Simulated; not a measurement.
The calculation used DFT PBE, scalar-relativistic, plane waves, PAW. All cells share a 420 eV cutoff and Γ-centred k meshes spaced at most about 0.3 Å⁻¹ (about 0.25 or finer for metals, 2π included). No spin polarisation in the final relaxations.

Temperature and zero-point effects are left out. All come from trial cells, and lower structures may exist.

**Question.** Which of these relaxed structures of LiHg is the lowest in energy?
A.

```cif
data_structure
_symmetry_space_group_name_H-M 'P6_3/mmc'
_symmetry_Int_Tables_number 194
_cell_length_a 4.6780
_cell_length_b 4.6780
_cell_length_c 5.5002
_cell_angle_alpha 90.000
_cell_angle_beta 90.000
_cell_angle_gamma 120.000
_cell_volume 104.24
loop_
_atom_site_label
_atom_site_type_symbol
_atom_site_symmetry_multiplicity
_atom_site_Wyckoff_symbol
_atom_site_fract_x
_atom_site_fract_y
_atom_site_fract_z
_atom_site_occupancy
Li1 Li 2 c 0.33333 0.66667 0.25000 1
Hg1 Hg 2 d 0.66667 0.33333 0.25000 1
```

B.

```cif
data_structure
_symmetry_space_group_name_H-M 'P6/mmm'
_symmetry_Int_Tables_number 191
_cell_length_a 4.8418
_cell_length_b 4.8418
_cell_length_c 5.6759
_cell_angle_alpha 90.000
_cell_angle_beta 90.000
_cell_angle_gamma 120.000
_cell_volume 115.24
loop_
_atom_site_label
_atom_site_type_symbol
_atom_site_symmetry_multiplicity
_atom_site_Wyckoff_symbol
_atom_site_fract_x
_atom_site_fract_y
_atom_site_fract_z
_atom_site_occupancy
Li1 Li 2 e 0.00000 0.00000 0.22214 1
Hg1 Hg 2 c 0.33333 0.66667 0.00000 1
```

**Answer.** A. It has space group P6_3/mmc (No. 194); the next, B, with space group P6/mmm (No. 191), lies 37 meV/atom higher. Counting all near atoms (those within 1.25 times the shortest distance at each site; a plus sign parts nearer from farther groups), the lowest has Li 5, Hg 5 and the next has Li 1+6, Hg 9.

Spin–orbit coupling, which can matter for Hg, is left out. Cells relaxed within their symmetry can be saddle points. The part of the Crystallography Open Database at hand lists LiHg in space group No. 221, which no cell shown has. Some types were kept out of the candidates beforehand, so the set may lack a known form.

Cost: of two of the runs behind this (PBE cell relaxation; inputs of 4 atoms), the shorter took 53 s of wall time and the longer 1.7 min, on one thread of Intel Xeon Platinum 8259CL (Skylake/Cascade Lake). Launch command: `dft run input.yaml --threads 1 --pin off --max-ram 2560MiB --backend cpu --events-out ev --progress --plain --runs-dir out`. The hosts were shared, so the times are rough. The program was a development build.
